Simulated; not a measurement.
**Every step of a relaxation of fluorite Sn2Pt (111), 6 layers**

DFT, PBE, PAW with the program's default frozen-core files, scalar-relativistic; a Γ-centred 10×10×1 k mesh, Fermi–Dirac smearing of 0.05 eV, no spin polarisation. The run relaxes the atoms in the fixed cell.

Command: `dft run input.yaml --threads 2 --pin off --max-ram 4096MiB --backend cpu --events-out ev --progress --plain --runs-dir out` It took 73 s on 2 threads of Arm Neoverse V2 (shared host), peak memory 0.73 GiB.

```yaml
crystal:
  lattice:
    - [4.6342769943, 0.0, 0.0]
    - [-2.3171384972, 4.0134016052, 0.0]
    - [0.0, 0.0, 21.6758]
  atoms:
    - { symbol: Sn, position: [0.0, 0.0, 0.3690750288] }
    - { symbol: Pt, position: [0.333333333, 0.666666667, 0.4127166857] }
    - { symbol: Sn, position: [0.666666667, 0.333333333, 0.4563583431] }
    - { symbol: Sn, position: [0.333333333, 0.666666667, 0.5436416569] }
    - { symbol: Pt, position: [0.666666667, 0.333333333, 0.5872833143] }
    - { symbol: Sn, position: [0.0, 0.0, 0.6309249712] }
kpoints:
  mp_grid: { grid: [10, 10, 1] }
scf:
  occupations: { method: fermi_dirac, width: 0.05 }
hamiltonian:
  xc: pbe
  pseudopotentials: { kind: paw }
output:
  forces: true
  stress: true
  eigenvalues: true
  write_density: true
  write_potential: true
  elf: true
  volumetric_format: npy
relax:
  f_tol: 0.01
  max_steps: 40
efield:
  axis: 3
  amplitude: 0
  dipole_correction: true
```

Each step lists its free energy a cell above the last geometry, and Cartesian positions (Å) with forces (eV/Å).

The first step:

```
step 1  dF = 113.48 meV
  Sn 0.0000 0.0000 8.0000   0.0000 0.0000 -0.0246
  Pt 0.0000 2.6756 8.9460   0.0000 0.0000 0.5405
  Sn 2.3171 1.3378 9.8919   0.0000 0.0000 -0.3694
  Sn 0.0000 2.6756 11.7839   0.0000 0.0000 0.3694
  Pt 2.3171 1.3378 12.7298   0.0000 0.0000 -0.5405
  Sn 0.0000 0.0000 13.6758   0.0000 0.0000 0.0246
```

Spin–orbit coupling is left out, which matters for the heavy atoms.

Where does the relaxation end, and by which steps?

After 4 geometries, with a shortest distance of 2.770 Å. The further steps:
```
step 2  dF = 27.95 meV
  Sn 0.0000 0.0000 8.0670   0.0000 0.0000 -0.2150
  Pt 0.0000 2.6756 9.1384   0.0000 0.0000 -0.1673
  Sn 2.3171 1.3378 9.7711   0.0000 0.0000 0.2127
  Sn 0.0000 2.6756 11.9047   0.0000 0.0000 -0.2127
  Pt 2.3171 1.3378 12.5374   0.0000 0.0000 0.1673
  Sn 0.0000 0.0000 13.6088   0.0000 0.0000 0.2150
step 3  dF = 0.67 meV
  Sn 0.0000 0.0000 8.0034   0.0000 0.0000 -0.0086
  Pt 0.0000 2.6756 9.0782   0.0000 0.0000 0.0600
  Sn 2.3171 1.3378 9.8029   0.0000 0.0000 0.0198
  Sn 0.0000 2.6756 11.8729   0.0000 0.0000 -0.0198
  Pt 2.3171 1.3378 12.5976   0.0000 0.0000 -0.0600
  Sn 0.0000 0.0000 13.6724   0.0000 0.0000 0.0086
step 4  dF = 0.00 meV
  Sn 0.0000 0.0000 8.0053   0.0000 0.0000 -0.0068
  Pt 0.0000 2.6756 9.0880   0.0000 0.0000 0.0092
  Sn 2.3171 1.3378 9.8039   0.0000 0.0000 -0.0004
  Sn 0.0000 2.6756 11.8719   0.0000 0.0000 0.0004
  Pt 2.3171 1.3378 12.5878   0.0000 0.0000 -0.0092
  Sn 0.0000 0.0000 13.6705   0.0000 0.0000 0.0068
step 5  dF = 0.00 meV  (same geometry, solved once more)
  Sn 0.0000 0.0000 8.0053   0.0000 0.0000 -0.0067
  Pt 0.0000 2.6756 9.0880   0.0000 0.0000 0.0090
  Sn 2.3171 1.3378 9.8039   0.0000 0.0000 -0.0004
  Sn 0.0000 2.6756 11.8719   0.0000 0.0000 0.0004
  Pt 2.3171 1.3378 12.5878   0.0000 0.0000 -0.0090
  Sn 0.0000 0.0000 13.6705   0.0000 0.0000 0.0067
```
